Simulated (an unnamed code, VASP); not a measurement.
**Two plane-wave programs on AlCu**

```
Al Cu
1.0
     0.00000    2.21163    2.25677
     2.21163    0.00000    2.25677
     2.21163    2.21163    0.00000
Al Cu
1 1
Direct
  0.75000 0.75000 0.75000
  0.00000 0.00000 0.00000
```

Change from the starting cell: strain = -0.02.

Alike in both runs: task single point; functional PBE; k mesh 10 × 10 × 10; occupations fermi-dirac, width 0.05 eV; no spin polarisation.

|  | VASP | unnamed code |
| --- | --- | --- |
| version | VASP 6.6.1 | unnamed code |
| potentials or method | VASP PAW PBE potentials, release 64 (Al, Cu) | unnamed-code PAW |
| plane-wave cutoff (eV) | 520 | 420 |
| valence electrons in the cell | 14 | 22 |

```csv
,VASP,unnamed code,unnamed code less VASP
gap on the k mesh at the Fermi level (eV),none,none,-
pressure (GPa),132.1,132.3,+0.26
largest component of the traceless stress (GPa),4.99,4.96,-0.029
```

A gap of «none» marks a metal or a gap that the smearing closes. The functional is the same, so the differences come from potentials, cutoffs and numerics. The two sets of potentials don't hold the same shells in valence.

Caveats: the cell as given lies far from equilibrium.

Run times:

|  | VASP | unnamed code |
| --- | --- | --- |
| wall time | not given | 1.5 s |
| run on | 1 core | 2 threads |
| processor | Intel Xeon 6975P-C (Granite Rapids) | Arm Neoverse V2 |
| launch command | `mpirun -np 1 vasp_std > vasp.out` | `dft run input.yaml --threads 2 --pin off --max-ram 5632MiB --backend cpu --events-out ev --progress --plain --runs-dir out` |

Each time is that of a single run on a shared host, so it is rough. A run may also have computed things that aren't shown. The unnamed code was a development build. These times show the scale of the cost.
